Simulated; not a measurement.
Method: DFT PBE, scalar-relativistic, plane waves, PAW. Settings: cutoff 420 eV, Γ-centred meshes spaced at most about 0.3 Å⁻¹, and about 0.25 Å⁻¹ or finer for metals (2π included), Gaussian smearing. Spin is collinear in cells that carry moments; the others ran without spin or lost their moments.

Temperature and zero-point effects are left out.

Task: Which of these relaxed structures of Zr₄F is the lowest in energy?
1.
(parallel moments up to 0.3 μB)
```
CELL_PARAMETERS angstrom
-1.90868 1.90868 8.02842
1.90868 -1.90868 8.02842
1.90868 1.90868 -8.02842
ATOMIC_POSITIONS crystal
Zr 0.75000 0.25000 0.50000
Zr 0.25000 0.75000 0.50000
Zr 0.40290 0.40290 0.00000
Zr 0.59710 0.59710 0.00000
F 0.00000 0.00000 0.00000
```

2.
(no moments)
```
CELL_PARAMETERS angstrom
-2.98229 2.98229 2.98229
2.98229 -2.98229 2.98229
2.98229 2.98229 -2.98229
ATOMIC_POSITIONS crystal
Zr 0.00000 0.00000 0.50000
Zr 0.50000 0.00000 0.00000
Zr 0.50000 0.50000 0.50000
Zr 0.00000 0.50000 0.00000
F 0.00000 0.00000 0.00000
```

Result: 2. The other, cell 1, lies 91 meV/atom higher. Forms: cell 2 Im-3m; cell 1 I4/mmm. Counting Zr atoms around F (those within 1.25 times the shortest such distance or 1.15 times the sum of covalent radii, 1.27 where that leaves under three; the shortest distance is added where it exceeds 1.18 times the sum of covalent radii): cell 2 has F 8; cell 1 has F 8 from 3.1 Å. Both come from invented guesses. The lowest form computed isn't among them: it has space group I4/mmm (No. 139), 22.5 Å³/atom and lies 116 meV/atom below the best shown. Even the lowest of the cells shown lies +0.19 eV/atom against the elements.

A magnetic state wasn't ruled out in cells without spin, among them Im-3m. Another magnetic order may lie lower. Cells relaxed within their symmetry can be saddle points. Some structure types and database cells were kept out of the candidates from the start, so a known form may be missing.
